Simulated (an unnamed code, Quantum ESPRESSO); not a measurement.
# Charging F-SiC-H chair, 1 layer, part 2 of 4

Wanted: the capacitance of F-SiC-H chair, 1 layer by the effective screening medium.

Quantum ESPRESSO 7.5; plane-wave DFT, PBEsol, GBRV ultrasoft pseudopotentials; geometry by the unnamed code with PAW datasets.

So far: Starting point; Relaxation with the unnamed code.

## Step 3: Ground state: charge -0.0247 e

ESM with bc3 puts vacuum below and a metal electrode at the cell's upper end, z = c/2, which holds the counter charge and sets the zero of potential. tot_charge counts missing electrons, so a negative value adds electrons. The energies and forces that the log prints for charged cells are not used here.

Level of this step: plane-wave DFT, PBEsol, GBRV ultrasoft pseudopotentials (Quantum ESPRESSO 7.5).

q0.in

```
&control
  prefix = 'q0'
  outdir = './out'
  pseudo_dir = './pseudo'
  calculation = 'scf'
  tprnfor = .true.
/
&system
  ibrav = 0
  nat = 4
  ntyp = 4
  ecutwfc = 40
  ecutrho = 200
  occupations = 'smearing'
  smearing = 'fd'
  degauss = 0.004
  assume_isolated = 'esm'
  esm_bc = 'bc3'
  tot_charge = -0.0247
/
&electrons
  conv_thr = 1e-08
  mixing_beta = 0.4
  electron_maxstep = 120
  mixing_mode = 'local-TF'
/
ATOMIC_SPECIES
  H   1.0080  h_pbesol_v1.4.uspp.F.UPF
  C   12.0110  c_pbesol_v1.2.uspp.F.UPF
  Si  28.0850  si_pbesol_v1.uspp.F.UPF
  F   18.9984  f_pbesol_v1.4.uspp.F.UPF
CELL_PARAMETERS angstrom
  3.12947730949298 0.00000000000000 0.00000000000000
  -1.56473865474649 2.71020685058790 -0.00000000000000
  0.00000000000000 -0.00000000000000 19.37333333330000
ATOMIC_POSITIONS crystal
  H   0.666666666667 0.333333333333 0.070600706770
  C   0.666666666667 0.333333333333 0.127757062061
  Si  0.333333333333 0.666666666667 0.156631087541
  F   0.333333333333 0.666666666667 0.239103353795
K_POINTS automatic
  24 24 1 0 0 0
```

The run is started by

```console
$ OMP_NUM_THREADS=1 mpirun -n 2 pw.x -nk 2 -in q0.in > q0.out
```

The program printed:

```text
Program PWSCF v.7.5 starts
[citation notice left out]

     Parallel version (MPI & OpenMP), running on       2 processor cores
     Number of MPI processes:                 2
     Threads/MPI process:                     1

     MPI processes distributed on     1 nodes
[...]
Current dimensions of program PWSCF are:
     Max number of different atomic species (ntypx) = 10
     Max number of k-points (npk) =  40000
     Max angular momentum in pseudopotentials (lmaxx) =  4
     Message from routine setup:
     using ibrav=0 with symmetry is DISCOURAGED, use correct ibrav instead

     K-points division:     npool     =       2
     Subspace diagonalization in iterative solution of the eigenvalue problem:
     a serial algorithm will be used

     G-vector sticks info
     --------------------
     sticks:   dense  smooth     PW     G-vecs:    dense   smooth      PW
     Sum         475     379    121                52887    37845    6573

     Using Slab Decomposition

     bravais-lattice index     =            0
     lattice parameter (alat)  =       5.9139  a.u.
     unit-cell volume          =    1108.8561 (a.u.)^3
     number of atoms/cell      =            4
     number of atomic types    =            4
     number of electrons       =        16.02
     number of Kohn-Sham states=           12
     kinetic-energy cutoff     =      40.0000  Ry
     charge density cutoff     =     200.0000  Ry
     scf convergence threshold =      1.0E-08
     mixing beta               =       0.4000
     number of iterations used =            8  local-TF  mixing
     Exchange-correlation= SLA  PW   PSX  PSC
                           (   1   4  10   8   0   0   0)

     Effective Screening Medium Method
     =================================
     Boundary Conditions: Vacuum-Slab-Metal
     total charge in unit cell        =  -0.0247
     grid points for fit at edges     =        4

     celldm(1)=   5.913855  celldm(2)=   0.000000  celldm(3)=   0.000000
     celldm(4)=   0.000000  celldm(5)=   0.000000  celldm(6)=   0.000000

     crystal axes: (cart. coord. in units of alat)
               a(1) = (   1.000000   0.000000   0.000000 )
               a(2) = (  -0.500000   0.866025  -0.000000 )
               a(3) = (   0.000000  -0.000000   6.190597 )

     reciprocal axes: (cart. coord. in units 2 pi/alat)
               b(1) = (  1.000000  0.577350  0.000000 )
               b(2) = ( -0.000000  1.154701  0.000000 )
               b(3) = ( -0.000000  0.000000  0.161535 )

     PseudoPot. # 1 for H  read from file:
     ./pseudo/h_pbesol_v1.4.uspp.F.UPF
     Pseudo is Ultrasoft, Zval =  1.0
     Generated by new atomic code, or converted to UPF format
     Using radial grid of  615 points,  2 beta functions with:
                l(1) =   0
                l(2) =   0
     Q(r) pseudized with  8 coefficients,  rinner =    0.700

     PseudoPot. # 2 for C  read from file:
     ./pseudo/c_pbesol_v1.2.uspp.F.UPF
     Pseudo is Ultrasoft + core correction, Zval =  4.0
     Generated by new atomic code, or converted to UPF format
     Using radial grid of  721 points,  4 beta functions with:
                l(1) =   0
                l(2) =   0
                l(3) =   1
                l(4) =   1
     Q(r) pseudized with  8 coefficients,  rinner =    1.100   1.100   1.100

     PseudoPot. # 3 for Si read from file:
     ./pseudo/si_pbesol_v1.uspp.F.UPF
     Pseudo is Ultrasoft + core correction, Zval =  4.0
     Generated by new atomic code, or converted to UPF format
     Using radial grid of  899 points,  6 beta functions with:
                l(1) =   0
                l(2) =   0
                l(3) =   1
                l(4) =   1
                l(5) =   2
                l(6) =   2
     Q(r) pseudized with  8 coefficients,  rinner =    0.900   0.900   0.900
                                                       0.900   0.900

     PseudoPot. # 4 for F  read from file:
     ./pseudo/f_pbesol_v1.4.uspp.F.UPF
     Pseudo is Ultrasoft, Zval =  7.0
     Generated by new atomic code, or converted to UPF format
     Using radial grid of  799 points,  4 beta functions with:
                l(1) =   0
                l(2) =   0
                l(3) =   1
                l(4) =   1
     Q(r) pseudized with  8 coefficients,  rinner =    0.950   0.950   0.950

     atomic species   valence    mass     pseudopotential
     H                 1.00     1.00800     H ( 1.00)
     C                 4.00    12.01100     C ( 1.00)
     Si                4.00    28.08500     Si( 1.00)
     F                 7.00    18.99840     F ( 1.00)

      6 Sym. Ops. (no inversion) found

   Cartesian axes

     site n.     atom                  positions (alat units)
         1        H      tau(   1) = (   0.5000000   0.2886751   0.4370605  )
         2        C      tau(   2) = (   0.5000000   0.2886751   0.7908925  )
         3        Si     tau(   3) = (  -0.0000000   0.5773503   0.9696400  )
         4        F      tau(   4) = (  -0.0000000   0.5773503   1.4801925  )

     number of k points=    61  Fermi-Dirac smearing, width (Ry)=  0.0040
                       cart. coord. in units 2pi/alat
        k(    1) = (   0.0000000   0.0000000   0.0000000), wk =   0.0034722
        k(    2) = (   0.0000000   0.0481125   0.0000000), wk =   0.0208333
        k(    3) = (   0.0000000   0.0962250   0.0000000), wk =   0.0208333
        k(    4) = (   0.0000000   0.1443376   0.0000000), wk =   0.0208333
        k(    5) = (   0.0000000   0.1924501   0.0000000), wk =   0.0208333
        k(    6) = (   0.0000000   0.2405626   0.0000000), wk =   0.0208333
        k(    7) = (   0.0000000   0.2886751   0.0000000), wk =   0.0208333
        k(    8) = (   0.0000000   0.3367877   0.0000000), wk =   0.0208333
        k(    9) = (   0.0000000   0.3849002   0.0000000), wk =   0.0208333
        k(   10) = (   0.0000000   0.4330127   0.0000000), wk =   0.0208333
[...]
k(   61) = (   0.3333333   0.5773503   0.0000000), wk =   0.0069444

     Dense  grid:    52887 G-vectors     FFT dimensions: (  27,  27, 180)

     Smooth grid:    37845 G-vectors     FFT dimensions: (  24,  24, 150)

     Initial potential from superposition of free atoms

     starting charge      15.9993, renormalised to      16.0247

     negative rho (up, down):  5.359E-04 0.000E+00
     Starting wfcs are   13 randomized atomic wfcs

[...]
c_bands:  3 eigenvalues not converged
     c_bands:  3 eigenvalues not converged
     c_bands:  3 eigenvalues not converged
     c_bands:  2 eigenvalues not converged
     c_bands:  2 eigenvalues not converged
     c_bands:  2 eigenvalues not converged
     c_bands:  2 eigenvalues not converged
     c_bands:  1 eigenvalues not converged
     c_bands:  1 eigenvalues not converged
     c_bands:  1 eigenvalues not converged
     c_bands:  1 eigenvalues not converged
     c_bands:  3 eigenvalues not converged
     c_bands:  3 eigenvalues not converged
     c_bands:  2 eigenvalues not converged
     c_bands:  2 eigenvalues not converged
     c_bands:  2 eigenvalues not converged
     c_bands:  1 eigenvalues not converged
[...]
negative rho (up, down):  2.607E-05 0.000E+00

[...]
total energy              =     -70.86535547 Ry
     estimated scf accuracy    <       0.00108738 Ry

     iteration # 13     ecut=    40.00 Ry     beta= 0.40
[...]
c_bands:  1 eigenvalues not converged
     c_bands:  1 eigenvalues not converged
     c_bands:  1 eigenvalues not converged
     c_bands:  3 eigenvalues not converged
     c_bands:  3 eigenvalues not converged
     c_bands:  1 eigenvalues not converged
     c_bands:  1 eigenvalues not converged
     c_bands:  2 eigenvalues not converged
     c_bands:  1 eigenvalues not converged
     c_bands:  1 eigenvalues not converged
     c_bands:  1 eigenvalues not converged
     c_bands:  3 eigenvalues not converged
     c_bands:  1 eigenvalues not converged
     c_bands:  3 eigenvalues not converged
     c_bands:  1 eigenvalues not converged
     c_bands:  2 eigenvalues not converged
     c_bands:  2 eigenvalues not converged
     c_bands:  1 eigenvalues not converged
     c_bands:  1 eigenvalues not converged
     c_bands:  1 eigenvalues not converged
     c_bands:  1 eigenvalues not converged
     c_bands:  3 eigenvalues not converged
     c_bands:  3 eigenvalues not converged
     c_bands:  2 eigenvalues not converged
     c_bands:  1 eigenvalues not converged
     c_bands:  2 eigenvalues not converged
     c_bands:  1 eigenvalues not converged
[...]
negative rho (up, down):  6.176E-05 0.000E+00

[...]
total energy              =     -70.86572228 Ry
     estimated scf accuracy    <       0.00011589 Ry

     iteration # 14     ecut=    40.00 Ry     beta= 0.40
[...]
c_bands:  1 eigenvalues not converged
     c_bands:  1 eigenvalues not converged
     c_bands:  1 eigenvalues not converged
     c_bands:  2 eigenvalues not converged
     c_bands:  1 eigenvalues not converged
     c_bands:  1 eigenvalues not converged
     c_bands:  1 eigenvalues not converged
     c_bands:  1 eigenvalues not converged
     c_bands:  1 eigenvalues not converged
     c_bands:  1 eigenvalues not converged
     c_bands:  1 eigenvalues not converged
     c_bands:  1 eigenvalues not converged
     c_bands:  2 eigenvalues not converged
     c_bands:  1 eigenvalues not converged
[...]
negative rho (up, down):  3.897E-05 0.000E+00

[...]
total energy              =     -70.86564032 Ry
     estimated scf accuracy    <       0.00081042 Ry

[...]
iteration # 21     ecut=    40.00 Ry     beta= 0.40
[...]
negative rho (up, down):  2.868E-04 0.000E+00

[...]
total energy              =     -70.86572300 Ry
     estimated scf accuracy    <       0.00000166 Ry

     iteration # 22     ecut=    40.00 Ry     beta= 0.40
[...]
c_bands:  1 eigenvalues not converged
[...]
negative rho (up, down):  2.739E-04 0.000E+00

[...]
total energy              =     -70.86572354 Ry
     estimated scf accuracy    <       0.00000021 Ry

     iteration # 23     ecut=    40.00 Ry     beta= 0.40
[...]
negative rho (up, down):  2.716E-04 0.000E+00

[...]
total energy              =     -70.86572104 Ry
     estimated scf accuracy    <       0.00000015 Ry

     iteration # 24     ecut=    40.00 Ry     beta= 0.40
[...]
negative rho (up, down):  2.755E-04 0.000E+00

[...]
total energy              =     -70.86571775 Ry
     estimated scf accuracy    <       0.00000007 Ry

     iteration # 25     ecut=    40.00 Ry     beta= 0.40
[...]
negative rho (up, down):  2.735E-04 0.000E+00

[...]
total energy              =     -70.86571694 Ry
     estimated scf accuracy    <       0.00000053 Ry

     iteration # 26     ecut=    40.00 Ry     beta= 0.40
[...]
negative rho (up, down):  2.741E-04 0.000E+00

[...]
total energy              =     -70.86571464 Ry
     estimated scf accuracy    <       0.00000012 Ry

     iteration # 27     ecut=    40.00 Ry     beta= 0.40
[...]
negative rho (up, down):  2.812E-04 0.000E+00

[...]
total energy              =     -70.86571452 Ry
     estimated scf accuracy    <       0.00000016 Ry

     iteration # 28     ecut=    40.00 Ry     beta= 0.40
[...]
negative rho (up, down):  2.869E-04 0.000E+00

[...]
End of self-consistent calculation

          k = 0.0000 0.0000 0.0000 (  4651 PWs)   bands (ev):

   -29.1970 -19.1531 -12.7386 -10.0226  -9.2560  -9.2560  -5.9436  -5.9436
    -2.1508  -1.0109  -0.6659  -0.2449

          k = 0.0000 0.0481 0.0000 (  4687 PWs)   bands (ev):

   -29.1938 -19.1283 -12.7278 -10.0367  -9.2630  -9.2630  -6.0863  -5.9765
    -2.1165  -0.9746  -0.5880  -0.1916

          k = 0.0000 0.0962 0.0000 (  4677 PWs)   bands (ev):

   -29.1845 -19.0542 -12.6963 -10.0807  -9.2834  -9.2820  -6.4703  -6.0699
    -2.0141  -0.8684  -0.4153  -0.0372

          k = 0.0000 0.1443 0.0000 (  4683 PWs)   bands (ev):

   -29.1696 -18.9316 -12.6472 -10.1589  -9.3160  -9.3093  -7.0031  -6.2099
    -1.8456  -0.6941  -0.2428   0.1597

          k = 0.0000 0.1925 0.0000 (  4710 PWs)   bands (ev):

   -29.1502 -18.7625 -12.5860 -10.2758  -9.3588  -9.3466  -7.5929  -6.3785
    -1.6138  -0.4655  -0.1574   0.3458

          k = 0.0000 0.2406 0.0000 (  4712 PWs)   bands (ev):

   -29.1274 -18.5495 -12.5222 -10.4357  -9.4108  -9.4090  -8.1527  -6.5583
    -1.3245  -0.3570  -0.0715   0.6092

[...]
the Fermi energy is    -2.1026 ev

!    total energy              =     -70.86571293 Ry
     estimated scf accuracy    <          2.7E-09 Ry
     smearing contrib. (-TS)   =      -0.00018006 Ry
     internal energy E=F+TS    =     -70.86553286 Ry

     The total energy is F=E-TS. E is the sum of the following terms:
     one-electron contribution =   -2247.45237105 Ry
     hartree contribution      =    1126.43263629 Ry
     xc contribution           =     -17.89875185 Ry
     ewald contribution        =    1068.05295375 Ry

     convergence has been achieved in  28 iterations

     negative rho (up, down):  2.869E-04 0.000E+00

     Forces acting on atoms (cartesian axes, Ry/au):

     atom    1 type  1   force =     0.00000000    0.00000000   -0.00928945
     atom    2 type  2   force =     0.00000000    0.00000000    0.01800902
     atom    3 type  3   force =     0.00000000   -0.00000000   -0.01311732
     atom    4 type  4   force =     0.00000000    0.00000000    0.00466986

     Total force =     0.024586     Total SCF correction =     0.000079

[...]
=------------------------------------------------------------------------------=
   JOB DONE.
=------------------------------------------------------------------------------=
[...]
```

Hardware: 2 MPI ranks of Arm Neoverse V2, shared host.

This step gave:

```
Fermi energy                                                   : -2.103 eV
slope of the potential below                                   : -0.004229 eV/Å
vacuum line at the lower end of the cell, over the Fermi level : 1.485 eV
slope of the potential above                                   : -0.5269 eV/Å
vacuum line at the upper end of the cell, over the Fermi level : 2.103 eV
```

Electrostatic potential energy of an electron; zero at the Fermi level. Potential energy, planar mean against z:

```csv
z (Å),"potential energy, planar mean (eV)"
-9,1.48
-8,1.48
-7,1.48
-6,1.48
-5,1.48
-4,1.47
-3,1.44
-2,1.38
-1,1.26
0,0.985
1,-0.480
2,-5.44
3,-17.4
4,-2.27
5,-0.568
6,3.98
7,3.52
8,2.99
9,2.46
```

The run needed 28 iterations to bring the estimated error under 1e-08 Ry.

Inside the slab this potential holds the local part of the pseudopotentials, which can be repulsive at the nuclei; only its value in the vacuum has a meaning of its own.

Gauss's law asks for a slope of 180.95 q/A = -0.527 eV/Å in the gap; the run gives -0.527.

## Step 4: SCF with pw.x: charge -0.0124 e

The charge is stepped; where the run before has converged, its density is the start.

q1.in, as its differences from the input of step 3:

```diff
@@ -1,3 +1,3 @@
 &control
-  prefix = 'q0'
+  prefix = 'q1'
   outdir = './out'
@@ -18,3 +18,3 @@
   esm_bc = 'bc3'
-  tot_charge = -0.0247
+  tot_charge = -0.0124
 /
@@ -25,2 +25,3 @@
   mixing_mode = 'local-TF'
+  startingpot = 'file'
 /
```

The run is started by

```console
$ cp -r out/q0.save out/q1.save
$ OMP_NUM_THREADS=1 mpirun -n 2 pw.x -nk 2 -in q1.in > q1.out
```

The program printed:

```text
[banner, memory and clock lines left out]
Program PWSCF v.7.5 starts
[...]
Message from routine setup:
[...]
number of electrons       =        16.01
     number of Kohn-Sham states=           12
     kinetic-energy cutoff     =      40.0000  Ry
     charge density cutoff     =     200.0000  Ry
[...]
number of k points=    61  Fermi-Dirac smearing, width (Ry)=  0.0040
[...]
Dense  grid:    52887 G-vectors     FFT dimensions: (  27,  27, 180)
[...]
The initial density is read from file :
[...]
negative rho (up, down):  2.867E-04 0.000E+00
     Starting wfcs are   13 randomized atomic wfcs
[...]
negative rho (up, down):  1.939E-04 0.000E+00
[...]
estimated scf accuracy    <       0.00029149 Ry
[...]
negative rho (up, down):  8.168E-05 0.000E+00
[...]
estimated scf accuracy    <       0.00020692 Ry
[...]
negative rho (up, down):  2.395E-05 0.000E+00
[...]
estimated scf accuracy    <       0.00010232 Ry
[...]
negative rho (up, down):  2.975E-05 0.000E+00
[...]
estimated scf accuracy    <       0.00003895 Ry
[...]
negative rho (up, down):  6.085E-05 0.000E+00
[...]
estimated scf accuracy    <       0.00001441 Ry
[...]
negative rho (up, down):  9.596E-05 0.000E+00
[...]
estimated scf accuracy    <       0.00000546 Ry
[...]
negative rho (up, down):  1.496E-04 0.000E+00
[...]
estimated scf accuracy    <       0.00000170 Ry
[...]
negative rho (up, down):  1.767E-04 0.000E+00
[...]
estimated scf accuracy    <       0.00000108 Ry
[...]
negative rho (up, down):  2.810E-04 0.000E+00
[...]
estimated scf accuracy    <       0.00000077 Ry
[...]
negative rho (up, down):  2.740E-04 0.000E+00
[...]
estimated scf accuracy    <       0.00000017 Ry
[...]
negative rho (up, down):  2.698E-04 0.000E+00
[...]
estimated scf accuracy    <       0.00000012 Ry
[...]
negative rho (up, down):  2.905E-04 0.000E+00
[...]
estimated scf accuracy    <       0.00000015 Ry
[...]
negative rho (up, down):  2.929E-04 0.000E+00
[...]
estimated scf accuracy    <       0.00000003 Ry
[...]
negative rho (up, down):  2.912E-04 0.000E+00
[...]
estimated scf accuracy    <       0.00000002 Ry
[...]
negative rho (up, down):  2.912E-04 0.000E+00
[...]
estimated scf accuracy    <       0.00000002 Ry
[...]
negative rho (up, down):  2.923E-04 0.000E+00
[...]
estimated scf accuracy    <       0.00000002 Ry
[...]
negative rho (up, down):  2.939E-04 0.000E+00
[...]
estimated scf accuracy    <       0.00000001 Ry
[...]
negative rho (up, down):  2.970E-04 0.000E+00
[...]
the Fermi energy is    -3.6864 ev
!    total energy              =     -70.86310324 Ry
     estimated scf accuracy    <          1.7E-09 Ry
     smearing contrib. (-TS)   =      -0.00012346 Ry
     internal energy E=F+TS    =     -70.86297977 Ry
[...]
one-electron contribution =   -2245.92226264 Ry
     hartree contribution      =    1124.89983437 Ry
     xc contribution           =     -17.89350526 Ry
     ewald contribution        =    1068.05295375 Ry
     convergence has been achieved in  18 iterations
     negative rho (up, down):  2.970E-04 0.000E+00
[...]
Total force =     0.018289     Total SCF correction =     0.000140
[...]
```

Hardware: 2 MPI ranks.

Read from the output:

```
Fermi energy                                                   : -3.686 eV
slope of the potential below                                   : -0.003682 eV/Å
vacuum line at the lower end of the cell, over the Fermi level : 1.280 eV
slope of the potential above                                   : -0.2645 eV/Å
vacuum line at the upper end of the cell, over the Fermi level : 3.686 eV
```

The electrode's potential over the Fermi level goes from 2.103 to 3.686 eV, the far face's from 1.485 to 1.280 eV.

[end of part 2 of 4]

[Logs are printed without paths, hosts, clocks, repeated set-up lines and the standing remarks that a program may print on its own settings, such as how far it seeks lower states.]

[Hosts, paths, dates, database ids (printed as entryN), source tags and the programs' standing remarks are cut or masked in the printed files.]

[Maps of the electrostatic potential energy from the unnamed code leave out the sawtooth potential of an applied field or a dipole correction, so their vacuum need not be flat; planar profiles and work functions include it.]
